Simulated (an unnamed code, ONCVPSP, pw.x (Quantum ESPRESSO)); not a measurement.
## Equation-of-state test of one ONCV potential (molybdenum)

Mo (Z = 42), optimised norm-conserving Vanderbilt (ONCV), made with ONCVPSP 4.0.1.1 (patched build) (LDA (Perdew-Wang 92), scalar-relativistic). Core [Ar] 3d10, reference 4s2 4p6 4d5 5p1. Waves: 4s: rc 1.50 bohr, ncon 4, nbas 8, qcut 8.9 1/bohr, 1 projector; 4p+5p: rc 2.35 bohr, ncon 4, nbas 7, qcut 5.7 1/bohr, 2 projectors; 4d: rc 2.15 bohr, ncon 4, nbas 9, qcut 7.6 1/bohr, 2 projectors, debl 1.6 Ha. Local part: polynomial inside 1.35 bohr (lpopt 2, dvloc0 -1 Ha). Core correction: Teter function, fcfact 3.25, rcfact 1.25.

Crystal test: diamond Mo in pw.x 7.5, no spin, 8³ k-points, Fermi–Dirac smearing 0.01 Ry, cutoffs 75/300 Ry. The reference is all-electron LAPW (unnamed code) with the same functional, mesh and smearing; V0 and B0 come from Birch–Murnaghan fits to the pressures at five volumes. Errors are pseudo minus all-electron; Δ is the rms difference of the E(V) curves that follow from these fits, minima aligned, over ±6 % about the mean V0. Mesh and smearing are coarse, so the numbers serve the comparison and aren't converged zero-temperature values; the lattice is a test structure that the element need not adopt.

```tsv
V (Å³/atom)	P all-electron (GPa)	P pseudo (GPa)
20.611	6.66	7.09
21.154	2.96	3.34
21.696	-0.29	0.05
22.238	-3.14	-2.84
22.781	-5.66	-5.39
```

All-electron: a0 = 5.574 Å (V0 = 21.64 Å³/atom), B0 = 122.9 GPa.

Pseudopotential: mean pressure error (GPa): +0.35; a0 (Å): 5.579; a0 error (%): +0.09; B0 error (%): +0.1; Δ (meV/atom): 1.6.

Q: At the middle volume, how do free energy and pressure move when the wave cutoff is lowered (ecutrho kept at four times it)?

A:

```
cutoff (Ry)  shift of F (meV/atom)  shift of P (GPa)
         34                +2247.5            -59.90
         45                 +337.5            -13.97
         60                  +13.0             -0.97
```

The run at the middle volume (29 k-points, 8 iterations) took about 39 s on one core of a shared host (Neoverse-V1, 32 threads, 247 GiB, load 24).
